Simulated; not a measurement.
## Calculated with an electronic-structure code: VO, settings compared

The input file (plane waves):

```yaml
crystal:
  lattice:
    - [4.36601483, 2.18300741, 2.18300741]
    - [2.18300741, 4.36601483, 2.18300741]
    - [2.18300741, 2.18300741, 4.36601483]
  atoms:
    - { symbol: V, position: [0.0, 0.0, 0.0], spin: 2.2 }
    - { symbol: V, position: [0.5, 0.5, 0.5], spin: -2.2 }
    - { symbol: O, position: [0.25, 0.25, 0.25] }
    - { symbol: O, position: [0.75, 0.75, 0.75] }
kpoints:
  mp_grid: { grid: [7, 7, 7], shift: [0, 0, 0] }
magnetization:
  spin_polarized: true
scf:
  occupations: { method: gaussian, width: 0.0608 }
hamiltonian:
  pseudopotentials: { kind: paw }
  xc: r2scan
basis:
  ecutwfc: 500
output:
  forces: true
  stress: true
  eigenvalues: true
  write_density: true
  write_potential: true
  elf: true
  volumetric_format: npy
```

Launch command:

```bash
dft run input.yaml --threads 1 --pin off --max-ram 2560MiB --backend cpu --events-out ev --progress --plain --runs-dir out
```

Origin of the cell: a known structure type with other elements, at an estimated volume, so it need not be a known compound.

Output of this run (shortened):

```
basis.fft_grid_basis auto: the FFT boxes are laid along the combinations [[1, -1, 0], [0, 1, 0], [0, -1, 1]] of the cell's own vectors, 3.087, 5.347 and 3.087 Å long. The dense box has 24×40×24 points. […]
Pseudopotentials: kind: paw
Pseudopotential: V, paw, valence charge 13, recommended cutoff 500 eV (meta_gga), V.paw
Pseudopotential: O, paw, valence charge 6, recommended cutoff 500 eV (meta_gga), O.paw
Functional definition: r2SCAN
  exchange = r2scan_x(k0 = k0, k1 = k1, a1 = a1)
  correlation = r2scan_c
Crystal: 4 atoms, lattice volume = 41.613 Å³
Basis set: ecut = 500 eV, 1075 PW (Γ), FFT grids on a1−a2, a2, −a2+a3, exchange–correlation on 96×160×96 points (64 copies of the dense FFT grid, shifted against one another)
Bands: 26, of which v1, the nominal top of the filled ones, is band 19 counted from 1 (18 counted from 0)
Symmetry: 12 space group operations
[… 11 lines left out …]
Starting moments: Σ|m| = 4.4 μB on 2 of 4 sites
Starting magnetic order: antiferromagnet; a translation exchanges its spin sublattices: spin-degenerate at every k-point
Functional: x = r2scan, c = r2scan; τ floored in thin density (d = 2e-4 eV/Å³)
SCF iter   1: F=—  HF=-6971.213285 eV  Δρ=7.47e-2  dr2=4.18e0  dr2_τ=7.23e-2  dr2_m=7.48e-1  M=0.000 μB ∫|m|=4.990 μB
SCF iter   2: F=—  HF=-6973.035578 eV  Δρ=5.35e-2  dr2=1.54e0  dr2_τ=3.75e-2  dr2_m=5.38e-1  M=0.000 μB ∫|m|=5.209 μB  defer=83  κ⁻¹=1.0e0(r=1)
SCF iter   3: F=—  HF=-6974.423844 eV  Δρ=2.19e-2  dr2=1.52e-1  dr2_τ=9.35e-3  dr2_m=1.08e-1  M=0.000 μB ∫|m|=5.364 μB  defer=83  κ⁻¹=8.3e-2(r=2)
SCF iter   4: F=—  HF=-6974.700394 eV  Δρ=8.83e-3  dr2=1.80e-2  dr2_τ=1.10e-3  dr2_m=1.77e-2  M=0.000 μB ∫|m|=5.494 μB  defer=82
SCF iter   5: F=—  HF=-6974.708360 eV  Δρ=6.32e-3  dr2=8.08e-3  dr2_τ=4.75e-4  dr2_m=9.85e-3  M=0.000 μB ∫|m|=5.504 μB  defer=82  κ⁻¹=1.0e0(r=1)
[… 2 lines left out …]
SCF iter   8: F=—  HF=-6974.721573 eV  Δρ=2.37e-4  dr2=1.96e-5  dr2_τ=8.60e-7  dr2_m=1.37e-5  M=0.000 μB ∫|m|=5.526 μB  defer=82  κ⁻¹=8.5e-4(r=4)
SCF iter   9: F=—  HF=-6974.721593 eV  Δρ=5.99e-5  dr2=9.70e-7  dr2_τ=5.51e-8  dr2_m=9.00e-7  M=0.000 μB ∫|m|=5.528 μB  defer=82  κ⁻¹=8.2e-5(r=5)
SCF iter  10: F=—  HF=-6974.721595 eV  Δρ=3.37e-5  dr2=1.86e-7  dr2_τ=1.16e-8  dr2_m=2.95e-7  M=0.000 μB ∫|m|=5.528 μB  defer=82  κ⁻¹=2.4e-6(r=6)
SCF iter  11: F=—  HF=-6974.721596 eV  Δρ=7.80e-6  dr2=1.29e-8  dr2_τ=6.29e-10  dr2_m=1.53e-8  M=0.000 μB ∫|m|=5.528 μB  defer=82  κ⁻¹=2.5e-7(r=7)
SCF iter  12: F=-6974.721596 eV  HF=-6974.721596 eV  Δρ=3.98e-6  dr2=3.70e-9  dr2_τ=2.51e-10  dr2_m=3.81e-9  M=0.000 μB ∫|m|=5.528 μB
SCF 1 converged in 12 iterations: F = -6974.721596 eV  dr2 = 3.70e-9
this state was not tested for a lower state beside it, because the mixer in use, unlike msr1, does not test its closes by its own steps (another_mixer; see scf.mixing.algorithm and scf.lower_state_search)
SCF converged after 12 iterations
Magnetization: 0.0000 μB (19.0000 up, 19.0000 down)
Absolute magnetization: 5.5202 μB (∫|ρ↑−ρ↓|, with the PAW one-centre terms)
Spin contamination: 2.7169 ħ² per cell (⟨S²⟩ above its minimum at these occupations)
Per-site moments (μB) at R_I (Å): [(2.206872, 0.900491), (-2.206872, 0.900491), (-3.090e-17, 0.900491), (1.140e-17, 0.900491)]
Free energy (F): -6974.721596 eV
Harris-Foulkes:  -6974.721596 eV  (|F-HF|=6.57e-9)
Internal energy: -6974.721596 eV  (E = F + TS)
E sigma→0 (E₀):  -6974.721596 eV
Fermi energy:    15.606461 eV
--- Per-component energies (eV) ---
  E_band       = -331.340455
  E_kinetic    = 1024.559446
  E_local      = -2432.802394  (includes V_loc(G=0)·N_el)
  E_nonlocal   = 19.966489
  E_hartree    = 1047.455078
  E_xc         = -398.350522
  E_vxc        = -576.390559  (∫ρ·V_xc dr)
  E_paw        = -2574.388416  (= ΣΔE_a)
  E_vpaw       = -499.373379  (= ΣTr[D̂ρ^β])
  E_aug_tail   = 0.002424  (compensation charges beyond the density's cutoff)
  E_vtau       = 37.787839  (kinetic-family band-sum trace: ∫τ·v_τ [+ j·A + Jᵃ·Aᵃ] dr)
  E_ewald      = -3660.568257
  E_core_change = -0.595444  (= ΣΔE_core)
  E_smearing   = -0.000000  (= −TS)
[… 2 lines left out …]
--- Forces (eV/Å), atoms counted from 1 ---
  atom   1  V     -0.000000     0.000000     0.000000
  atom   2  V      0.000000     0.000000     0.000000
  atom   3  O     -0.000000    -0.000000    -0.000000
  atom   4  O      0.000000     0.000000     0.000000
  max |Σ_I F_I| component: 0.0 eV/Å
--- Stress (GPa, compression-positive) ---
       -6.522232      -5.533105      -5.533105
       -5.533105      -6.522232      -5.533105
       -5.533105      -5.533105      -6.522232
  P = ⅓ Tr σ = -6.5222 GPa (-65.222 kbar)
```

The same input was run again with these changes:

1. `kpoints.mp_grid.shift` [0, 0, 0] → [0.5, 0.5, 0.5]; `accuracy` default → low
2. `scf.occupations.method` gaussian → methfessel_paxton; `scf.occupations.width` 0.0608 → 0.05; `hamiltonian.pseudopotentials` { kind: paw } → { kind: nc, accuracy: standard }
3. `scf.algorithm` default → density_mixing; `hamiltonian.pseudopotentials` { kind: paw } → { kind: nc, accuracy: standard }; `scf.lower_state_search` default → "off"
4. `scf.n_extra_bands` default → 1; `scf.convergence.dr2_threshold` default → 1.0e-11; `scf.initial_density.chi_scale` default → 0.0

| run | end | SCF iterations | P (GPa) | max force component (eV/Å) | moment (μB) | ΔE(σ→0) (meV/atom) |
| --- | --- | --- | --- | --- | --- | --- |
| base | converged | 12 | -6.52 | 0.000 | 0.00 | 0 |
| 1 | converged | 12 | -6.52 | 0.000 | 0.00 | 0.00 |
| 2 | converged | 13 | -4.51 | 0.000 | 0.00 | – |
| 3 | converged | 13 | -4.54 | 0.000 | 0.00 | – |
| 4 | converged | 19 | -6.52 | 0.000 | 0.00 | 0.00 |

Energies are compared only where functional, datasets, charge and starting cell are the same.

Caveats of the base run: one start, so the magnetic state may not be the lowest.

Run 2: the cutoff lies below the datasets' advice; the k mesh is coarse if the cell is a metal; the norm-conserving files were made for PBE, not for this functional.
Run 3: the cutoff lies below the datasets' advice; the k mesh is coarse if the cell is a metal; the norm-conserving files were made for PBE, not for this functional.

The base run took 15 s of wall time on 1 CPU thread(s) of a shared host, from the program's own first density.
